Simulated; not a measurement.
Molecular dynamics on a 2×2×2 supercell (16 atoms) of GaSb (CsCl type), relaxed with r2SCAN. Forces come from PBEsol: Langevin thermostat and barostat (NPT), 1000 K, steps of 1.5 fs. Computed, non-magnetic; the trajectory is short and the cell small, so nothing here is a converged average. The structure comes from a prototype and may be hypothetical.

```yaml
crystal:
  lattice:
    - [7.1636369617, 0.0, 0.0]
    - [0.0, 7.1636369617, 0.0]
    - [0.0, 0.0, 7.1636369617]
  atoms:
    - { symbol: Ga, position: [0.0, 0.0, 0.0] }
    - { symbol: Sb, position: [0.25, 0.25, 0.25] }
    - { symbol: Ga, position: [0.0, 0.0, 0.5] }
    - { symbol: Sb, position: [0.25, 0.25, 0.75] }
    - { symbol: Ga, position: [0.0, 0.5, 0.0] }
    - { symbol: Sb, position: [0.25, 0.75, 0.25] }
    - { symbol: Ga, position: [0.0, 0.5, 0.5] }
    - { symbol: Sb, position: [0.25, 0.75, 0.75] }
    - { symbol: Ga, position: [0.5, 0.0, 0.0] }
    - { symbol: Sb, position: [0.75, 0.25, 0.25] }
    - { symbol: Ga, position: [0.5, 0.0, 0.5] }
    - { symbol: Sb, position: [0.75, 0.25, 0.75] }
    - { symbol: Ga, position: [0.5, 0.5, 0.0] }
    - { symbol: Sb, position: [0.75, 0.75, 0.25] }
    - { symbol: Ga, position: [0.5, 0.5, 0.5] }
    - { symbol: Sb, position: [0.75, 0.75, 0.75] }
kpoints:
  mp_grid: { grid: [2, 2, 2] }
hamiltonian:
  xc: pbesol
scf:
  occupations: { method: fermi_dirac, width: 0.086 }
md:
  ensemble: npt_langevin
  temperature: 1000
  timestep: 1.5
  n_steps: 20
  initial_velocities: maxwell_boltzmann
  seed: 9562
```

Run as `dft run input.yaml --threads 4 --pin off --max-ram 3686MiB --backend cpu --events-out ev --progress --plain --runs-dir out`.

Task: What wall time did it need on 4 threads of Arm Neoverse V1, on a shared host, and what peak of host memory did it reach?

Result: About 2.4 min, with a peak of 1.7 GiB.

| step | t (fs) | T (K) | free energy F from step 0 (meV/atom) | kinetic energy (meV/atom) | pressure (GPa) | volume (Å³/atom) | largest force (eV/Å) |
| --- | --- | --- | --- | --- | --- | --- | --- |
| 0 | 0 | 938 | 0.0 | 121.2 | -1.87 | 22.98 | 0.00 |
| 1 | 1.5 | 943 | 0.0 | 121.9 | -1.86 | 22.98 | 0.02 |
| 2 | 3 | 956 | 0.1 | 123.6 | -1.85 | 22.98 | 0.04 |
| 3 | 4.5 | 979 | 0.3 | 126.5 | -1.82 | 22.97 | 0.06 |
| 4 | 6 | 1026 | 0.4 | 132.6 | -1.76 | 22.97 | 0.09 |
| 5 | 7.5 | 1033 | 0.6 | 133.5 | -1.72 | 22.96 | 0.11 |
| 6 | 9 | 995 | 0.8 | 128.6 | -1.69 | 22.94 | 0.13 |
| 7 | 10.5 | 904 | 1.1 | 116.9 | -1.69 | 22.93 | 0.16 |
| 8 | 12 | 955 | 1.4 | 123.5 | -1.60 | 22.91 | 0.18 |
| 9 | 13.5 | 989 | 1.9 | 127.8 | -1.53 | 22.91 | 0.21 |
| 10 | 15 | 1039 | 2.4 | 134.2 | -1.44 | 22.89 | 0.24 |
| 11 | 16.5 | 1017 | 2.9 | 131.4 | -1.38 | 22.88 | 0.27 |
| 12 | 18 | 1036 | 3.5 | 133.9 | -1.29 | 22.86 | 0.30 |
| 13 | 19.5 | 1118 | 4.2 | 144.5 | -1.16 | 22.84 | 0.33 |
| 14 | 21 | 1110 | 5.0 | 143.4 | -1.07 | 22.82 | 0.35 |
| 15 | 22.5 | 1182 | 5.8 | 152.8 | -0.93 | 22.80 | 0.38 |
| 16 | 24 | 1239 | 6.8 | 160.2 | -0.79 | 22.77 | 0.41 |
| 17 | 25.5 | 1250 | 7.9 | 161.6 | -0.66 | 22.75 | 0.44 |
| 18 | 27 | 1187 | 9.2 | 153.5 | -0.59 | 22.73 | 0.47 |
| 19 | 28.5 | 1196 | 10.5 | 154.6 | -0.49 | 22.71 | 0.50 |
| 20 | 30 | 1201 | 12.0 | 155.3 | -0.41 | 22.70 | 0.53 |

The temperature starts at 938 K, is lowest at step 7 (904 K, 10.5 fs) and ends at 1201 K.

Positions (Å) and forces (eV/Å) at step 20:
```
cell (Å): 7.135 0.000 0.000; 0.000 7.135 0.000; 0.000 0.000 7.135
Ga   0.064   0.116  -0.050    -0.050  -0.079  -0.043
Sb   1.802   1.850   1.772    -0.118   0.043  -0.212
Ga   0.091   0.062   3.450     0.023  -0.134   0.269
Sb   1.692   1.892   5.320     0.202  -0.244   0.100
Ga  -0.261   3.557  -0.084     0.312  -0.135   0.368
Sb   1.738   5.374   1.774     0.020  -0.172  -0.115
Ga  -0.046   3.490   3.586     0.129   0.168  -0.185
Sb   1.823   5.337   5.385     0.008   0.023   0.021
Ga   3.770   0.098  -0.051    -0.173  -0.170  -0.025
Sb   5.301   1.648   1.937     0.184   0.200  -0.204
Ga   3.476  -0.141   3.563     0.014   0.069   0.106
Sb   5.318   1.830   5.260    -0.151  -0.303   0.048
Ga   3.783   3.542   0.066    -0.227   0.074  -0.024
Sb   5.424   5.292   1.883    -0.124   0.006  -0.040
Ga   3.453   3.490   3.472     0.147   0.208   0.138
Sb   5.427   5.292   5.312    -0.196   0.447  -0.202
```
